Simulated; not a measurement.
Theory: DFT PBE, scalar-relativistic, plane waves, PAW. All cells share a 420 eV cutoff and Γ-centred k meshes spaced at most about 0.3 Å⁻¹ (about 0.25 or finer for metals, 2π included). No spin polarisation in the final relaxations.

Temperature and zero-point effects are left out. All come from trial cells, and lower structures may exist.

Problem. These unrelaxed guesses for Al₂Cl are each relaxed within their symmetry. Order them by the energy at which they end, lowest first.
A.

```cif
data_structure
_symmetry_space_group_name_H-M 'Fm-3m'
_symmetry_Int_Tables_number 225
_cell_length_a 6.0136
_cell_length_b 6.0136
_cell_length_c 6.0136
_cell_angle_alpha 90.000
_cell_angle_beta 90.000
_cell_angle_gamma 90.000
_cell_volume 217.47
loop_
_atom_site_label
_atom_site_type_symbol
_atom_site_symmetry_multiplicity
_atom_site_Wyckoff_symbol
_atom_site_fract_x
_atom_site_fract_y
_atom_site_fract_z
_atom_site_occupancy
Al1 Al 8 c 0.25000 0.75000 0.75000 1
Cl1 Cl 4 a 0.00000 0.00000 0.00000 1
```

B.

```cif
data_structure
_symmetry_space_group_name_H-M 'Fd-3m:1'
_symmetry_Int_Tables_number 227
_cell_length_a 8.1184
_cell_length_b 8.1184
_cell_length_c 8.1184
_cell_angle_alpha 90.000
_cell_angle_beta 90.000
_cell_angle_gamma 90.000
_cell_volume 535.08
loop_
_atom_site_label
_atom_site_type_symbol
_atom_site_symmetry_multiplicity
_atom_site_Wyckoff_symbol
_atom_site_fract_x
_atom_site_fract_y
_atom_site_fract_z
_atom_site_occupancy
Al1 Al 16 d 0.12500 0.62500 0.12500 1
Cl1 Cl 8 a 0.50000 0.00000 0.50000 1
```

C.

```cif
data_structure
_symmetry_space_group_name_H-M 'P-3m1'
_symmetry_Int_Tables_number 164
_cell_length_a 3.1145
_cell_length_b 3.1145
_cell_length_c 5.9500
_cell_angle_alpha 90.000
_cell_angle_beta 90.000
_cell_angle_gamma 120.000
_cell_volume 49.98
loop_
_atom_site_label
_atom_site_type_symbol
_atom_site_symmetry_multiplicity
_atom_site_Wyckoff_symbol
_atom_site_fract_x
_atom_site_fract_y
_atom_site_fract_z
_atom_site_occupancy
Al1 Al 2 d 0.66667 0.33333 0.30490 1
Cl1 Cl 1 a 0.00000 0.00000 0.00000 1
```

D.

```cif
data_structure
_symmetry_space_group_name_H-M 'P4/mmm'
_symmetry_Int_Tables_number 123
_cell_length_a 3.0093
_cell_length_b 3.0093
_cell_length_c 6.2090
_cell_angle_alpha 90.000
_cell_angle_beta 90.000
_cell_angle_gamma 90.000
_cell_volume 56.23
loop_
_atom_site_label
_atom_site_type_symbol
_atom_site_symmetry_multiplicity
_atom_site_Wyckoff_symbol
_atom_site_fract_x
_atom_site_fract_y
_atom_site_fract_z
_atom_site_occupancy
Al1 Al 2 h 0.50000 0.50000 0.29500 1
Cl1 Cl 1 a 0.00000 0.00000 0.00000 1
```

Solution. C (ends in P-3m1, anti-cadmium iodide type, 0 meV/atom), B (ends in Fd-3m, 217 meV/atom), D (ends in P4/mmm, 266 meV/atom), A (ends in Fm-3m, anti-fluorite type, 0.61 eV/atom).

In P-3m1, P4/mmm, Fm-3m an odd number of electrons in the primitive cell allows no gap without spin; a larger cell or a magnetic state could open one. Cells relaxed within their symmetry can be saddle points. Some structure types and database cells were kept out of the candidates from the start, so a known form may be missing.

Timing: 4 of the runs behind this (PBE cell relaxation; inputs of 3 to 6 atoms) needed 18 to 46 s of wall time each, on one thread of Intel Xeon at 2.7 GHz. Launch command: `dft run input.yaml --threads 1 --pin off --max-ram 2560MiB --backend cpu --events-out ev --progress --plain --runs-dir out`. The hosts were shared with other jobs. The program was a development build.
